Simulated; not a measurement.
# How far is this Be₂Zn₃Se₅ from the hull?

These are results of DFT PBE, scalar-relativistic, plane waves, PAW, not measurements. All cells share a 420 eV cutoff and Γ-centred k meshes spaced at most about 0.3 Å⁻¹ (2π included). No spin polarisation.

Formation energies are uncorrected and refer to the elements' standard structures at the same level.

All energies are static (0 K, no zero-point motion). The reference form of Se is held partly by dispersion forces, which this level lacks.

The competitors are the elements and 3 reference phases of this chemical system (from databases or known types: BeSe, ZnSe, ZnSe2), relaxed at the same level; other known phases may be missing.

The candidate was reached from: Be and Zn ordered on zinc blende sites.

```
Be Zn Se
1.0
    -1.93877    1.93877   13.92507
     1.93877   -1.93877   13.92507
     1.93877    1.93877  -13.92507
Be Zn Se
2 3 5
Direct
  0.59803 0.59803 0.00000
  0.40197 0.40197 0.00000
  0.00000 0.00000 0.00000
  0.19612 0.19612 0.00000
  0.80388 0.80388 0.00000
  0.55434 0.05434 0.50000
  0.14173 0.64173 0.50000
  0.75000 0.25000 0.50000
  0.35827 0.85827 0.50000
  0.94566 0.44566 0.50000
```

Problem. Where does it stand against these competitors?

Solution. Not stable. Its formation energy is -0.717 eV/atom. The lowest competing mixture at this composition is this:

| phase | space group | source | share of atoms | ΔE_f (eV/atom) |
| --- | --- | --- | --- | --- |
| BeSe | F-43m (No. 216) | COD | 0.4000 | -0.797 |
| ZnSe | F-43m (No. 216) | Materials Project | 0.6000 | -0.713 |

The mixture lies at -0.747 eV/atom, and the candidate lies 30 meV/atom above it. The candidate matches no cell in the subsets of the Crystallography Open Database and the Materials Project at hand. That margin is within the range where metastable phases are often made. Whether it is a true minimum wasn't tested by phonons.
